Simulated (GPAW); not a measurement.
# TePt (P-6m2) in GPAW: single point with PBE

Aim: the single point of TePt with PBE.

Everything below comes from runs of GPAW 26.7.0. Logs are shortened: lines on timing, memory, paths and dates and some standing lists are left out, and cuts for length are marked. The log counts tension as positive stress, the text compression.

**1. The structure**

It takes space group P-6m2 (No. 187, hexagonal). Conventional cell: a = 3.955 Å, b = 3.955 Å, c = 3.860 Å, α = 90.00°, β = 90.00°, γ = 120.00°. Pt (site symmetry -6m2) has 6 Te at 2.99 Å as nearest neighbours. Te (site symmetry -6m2) has 6 Pt at 2.99 Å as nearest neighbours.

Measurements of this composition are mostly on another form, of space group No. 166.

**2. Single point, PBE**

Input file run.py:

```python
from ase.dft.bandgap import bandgap
from ase.io import read, write
from ase.units import GPa
from gpaw import GPAW, PW

atoms = read('TePt.xyz')

calc = GPAW(mode=PW(450),
            xc='PBE',
            kpts={'size': (6, 6, 6), 'gamma': True},
            occupations={'name': 'fermi-dirac', 'width': 0.05},
            nbands=22,
            maxiter=120,
            txt='gpaw.txt')
atoms.calc = calc
energy = atoms.get_potential_energy()
forces = atoms.get_forces()
stress = atoms.get_stress()
calc.write('gs.gpw')
write('result.traj', atoms)
print(f'Energy: {energy:.6f} eV')
print('Forces (eV/A):')
print(forces.round(4))
print('Stress (GPa):', (stress / GPa).round(3))
print('Fermi level:', round(calc.get_fermi_level(), 4), 'eV')
print(f'Gap: {bandgap(calc)[0]:.4f} eV, direct: {bandgap(calc, direct=True)[0]:.4f} eV')
```

Input file TePt.xyz:

```xyz
2
Lattice="3.9548758535 0.0000000000 0.0000000000 -1.9774379267 3.4250229579 0.0000000000 0.0000000000 0.0000000000 3.8597628900" Properties=species:S:1:pos:R:3 pbc="T T T"
Pt     0.0000000000      0.0000000000      0.0000000000
Te     1.9774379270      1.1416743192      1.9298814450
```

Potentials or basis: GPAW PAW data sets (gpaw-data 1.2.1), pw.

Started as:

```console
OMP_NUM_THREADS=1 python run.py
```

gpaw.txt:

```text
__  _  _
 | _ |_)|_||  |
 |__||  | ||/\| - 26.7.0

Input parameters:
  mode=PW(ecut=450.00000000000006),
  kpts=MonkhorstPack(size=(6, 6, 6), gamma=True),
  maxiter=120,
  nbands=22,
  occupations=Occupations(name='fermi-dirac', width=0.05),
  xc=XC(name='PBE')

Diagonalizing LCAO Hamiltonian
Converting LCAO to pw mode

             Te

       Pt

Atoms  # Å, Bohr magnetons
|   | symbol |        x |        y |        z |    initial magnetic moments |
|---|--------|----------|----------|----------|-----------------------------|
| 0 |     Pt | 0.000000 | 0.000000 | 0.000000 | ( 0.0000,  0.0000,  0.0000) |
| 1 |     Te | 1.977438 | 1.141674 | 1.929881 | ( 0.0000,  0.0000,  0.0000) |

Unit cell  # Å
| periodic |         x |        y |        z |  lengths |     angles |
|----------|-----------|----------|----------|----------|------------|
|      yes |  3.954876 | 0.000000 | 0.000000 | 3.954876 |  90.000000 |
|      yes | -1.977438 | 3.425023 | 0.000000 | 3.954876 |  90.000000 |
|      yes |  0.000000 | 0.000000 | 3.859763 | 3.859763 | 120.000000 |

Number of symmetries: 12
Symmetry operations  # r_c * U_cc + t_c -> r_c
|    | kind |            matrix            |
|----|------|------------------------------|
|  0 |  σ   |  1, 1, 0,  0,-1, 0,  0, 0, 1 |
|  1 |  C2  |  1, 1, 0,  0,-1, 0,  0, 0,-1 |
|  2 |  E   |  1, 0, 0,  0, 1, 0,  0, 0, 1 |
|  3 |  σ   |  1, 0, 0,  0, 1, 0,  0, 0,-1 |
|  4 |  C3  |  0, 1, 0, -1,-1, 0,  0, 0, 1 |
|  5 |  S3  |  0, 1, 0, -1,-1, 0,  0, 0,-1 |
|  6 |  σ   |  0,-1, 0, -1, 0, 0,  0, 0, 1 |
|  7 |  C2  |  0,-1, 0, -1, 0, 0,  0, 0,-1 |
|  8 |  σ   | -1, 0, 0,  1, 1, 0,  0, 0, 1 |
|  9 |  C2  | -1, 0, 0,  1, 1, 0,  0, 0,-1 |
| 10 |  C3  | -1,-1, 0,  1, 0, 0,  0, 0, 1 |
| 11 |  S3  | -1,-1, 0,  1, 0, 0,  0, 0,-1 |

BZ-sampling:
  Number of BZ points: 216
  Number of IBZ points: 28

  Monkhorst-Pack size: [6, 6, 6]
  Monkhorst-Pack shift: [0.08333333333333333, 0.08333333333333333, 0.08333333333333333]

K-points  # in reciprocal-cell coordinates
|     |                                coordinates |     weight |
|-----|--------------------------------------------|------------|
|   0 | (  0.00000000,   0.00000000,   0.00000000) | 0.00462963 |
|   1 | (  0.00000000,   0.00000000,   0.16666667) | 0.00925926 |
|   2 | (  0.00000000,   0.00000000,   0.33333333) | 0.00925926 |
|   3 | (  0.00000000,   0.00000000,   0.50000000) | 0.00462963 |
|   4 | (  0.16666667,   0.00000000,   0.00000000) | 0.02777778 |
|   5 | (  0.16666667,   0.00000000,   0.16666667) | 0.05555556 |
|   6 | (  0.16666667,   0.00000000,   0.33333333) | 0.05555556 |
|   7 | (  0.16666667,   0.00000000,   0.50000000) | 0.02777778 |
|   8 | (  0.33333333,  -0.16666667,   0.00000000) | 0.02777778 |
|   9 | (  0.33333333,  -0.16666667,   0.16666667) | 0.05555556 |
| ... |                                            |            |
|  27 | (  0.50000000,   0.50000000,   0.50000000) | 0.01388889 |

Plane wave coefficients: 1152
Cutoff: 450.00000000000006 eV

Spin-components: 1 (collinear spins)
Bands:           22
Projectors:      11
Spin-degeneracy: 2
Datatype:        complex128

Parallelization:
  kpt:    1
  domain: 1
  band:   1

Density:
  Valence electrons: 22.0
  Components: 1
  Grid points: [20 20 20]
  Charge: 0.0  # |e|

Potential:
  Grid points: [20 20 20]

species:
  Pt:
    name:    Platinum
    Z:       78.0
    valence: 16
    core:    62
    charge:  0.0  # [|e|]
    compensation charges:
      type: gauss
      rc: 0.41  # [Å]
      lmax: 2
    cutoffs:
      filter: 2.26  # [Å]
      core: 2.26  # [Å]
    projectors
    | kind |    occ | energy [eV] | rcut [Å] |
    |------|--------|-------------|----------|
    |   6s |  1.000 |      -5.628 |    1.307 |
    |   5p |  6.000 |     -56.051 |    1.371 |
    |   6p |  0.000 |      -0.845 |    1.371 |
    |   5d |  9.000 |      -6.153 |    1.307 |
    |    s |        |      21.583 |    1.307 |
    |    d |        |      21.058 |    1.307 |

    Using partial waves for Pt as LCAO basis

  Te:
    name:    Tellurium
    Z:       52.0
    valence: 6
    core:    46
    charge:  0.0  # [|e|]
    compensation charges:
      type: gauss
      rc: 0.36  # [Å]
      lmax: 2
    cutoffs:
      filter: 2.09  # [Å]
      core: 3.17  # [Å]
    projectors
    | kind |    occ | energy [eV] | rcut [Å] |
    |------|--------|-------------|----------|
    |   5s |  2.000 |     -15.089 |    1.180 |
    |   5p |  4.000 |      -5.955 |    1.196 |
    |    s |        |      12.123 |    1.180 |
    |    p |        |      21.256 |    1.196 |
    |    d |        |       0.000 |    1.238 |

    Using partial waves for Te as LCAO basis

Reference energy: -685166.046201  # eV

eigensolver:
  PPCG
  Converge bands: occupied
  niter=2

density mixing:
  MSR1-Mixer
  Pratt-step length: 0.05
  Maximum mixing coefficient: 0.75
  Old densities: 10
  SVD Regularization: 0.005
  Good broyden scale: 1.0
  Trust region scale: 1.0
  Backstep threshold: 4.0
  History deletion threshold: 6.0
  Fourier metric: weight=20.0, sigma=0.015

occupation numbers:
  Fermi-Dirac:
    width: 0.0500  # eV

poisson solver:
  ecut: 3600.0000000000005  # eV

xc functional:
  name: PBE with 2 nearest neighbor stencil

convergence criteria:
- Maximum [total energy] change in last 3 cyles: 0.0005 eV / valence electron
- Maximum integral of absolute [dens]ity change: 0.0001 electrons / valence electron
- Maximum integral of absolute [eigenst]ate change: 4e-08 eV^2 / valence electron
maximum number of iterations: 120

SCF iterations
|iter     | |      energy | eigst |  dens |
|---------|-|-------------|-------|-------|
|iter:   1| |   -9.275151 | -0.04 |       |
|iter:   2| |   -9.252196 | -2.38 | -1.31 |
|iter:   3| |   -9.139643 | -2.43 | -1.35 |
|iter:   4| |   -9.139238 | -3.04 | -1.94 |
|iter:   5| |   -9.137887c| -4.04 | -2.31 |
|iter:   6| |   -9.138255c| -4.19 | -2.55 |
|iter:   7| |   -9.138263c| -6.18 | -3.46 |
|iter:   8| |   -9.138264c| -6.92 | -3.92 |
|iter:   9| |   -9.138264c| -7.69c| -4.78c|

Converged in 9 steps
Energy contributions relative to reference atoms: (reference = -685166.046201)

Energy contributions:
  Kinetic:         -20.727001
  Coulomb:          16.963292
  Zero:             -0.493390
  External:          0.000000
  Xc:               -4.872556
  Entropy:          -0.017218
  Spinorbit:         0.000000
  ----------------------------
  Free energy:      -9.146873
  Extrapolated:     -9.138264

dipole moment: (-4.048786, -13.037454, -12.994936)  # |e|*Ang

Fermi level: 6.708
Eigenvalues  # (at kpt = [0.000, 0.000, 0.000])
| band index |      eig [eV] | occ [0-2] |
|------------|---------------|-----------|
|          0 |       -45.243 |     2.000 |
|        ... |               |           |
|          2 |       -45.120 |     2.000 |
|          3 |        -5.834 |     2.000 |
|          4 |         3.634 |     2.000 |
|          5 |         3.634 |     2.000 |
|          6 |         3.716 |     2.000 |
|          7 |         4.688 |     2.000 |
|          8 |         4.688 |     2.000 |
|          9 |         5.309 |     2.000 |
|         10 |         7.279 |     0.000 |
|         11 |         7.671 |     0.000 |
|         12 |         7.671 |     0.000 |
|         13 |        12.958 |     0.000 |
|         14 |        13.350 |     0.000 |
|         15 |        13.350 |     0.000 |
|         16 |        16.984 |     0.000 |
|         17 |        18.549 |     0.000 |
|        ... |               |           |
|         21 |        21.656 |     0.000 |

No gap
No difference between direct/indirect transitions

Forces  # eV/Ang
|        x |        y |       z |
|----------|----------|---------|
| -0.00000 | -0.00000 | 0.00000 |  # Pt   0
| -0.00000 | -0.00000 | 0.00000 |  # Te   1

Stress tensor  # eV/Ang^3
|         x |         y |        z |
|-----------|-----------|----------|
|  0.064171 | -0.000000 | 0.000000 |
| -0.000000 |  0.064171 | 0.000000 |
|  0.000000 |  0.000000 | 0.096452 |

# Writing to gs.gpw (mode='')
```

Wall time 9.6 s (1 thread of Arm Neoverse V2, shared host); peak memory 0.14 GiB.

Results:

- Free energy: -9.1469 eV
- Pressure: -12.0 GPa
- Band gap on the k mesh: none (metal or under the smearing width)

Stress tensor (GPa, compression positive):
```
-10.28   0.00   0.00
  0.00 -10.28   0.00
  0.00   0.00 -15.45
```

Caveat: the cutoff is short for stress and forces, so pressures can be off by a GPa or more. The run has no spin-orbit coupling, so splittings on Pt, Te are missing.
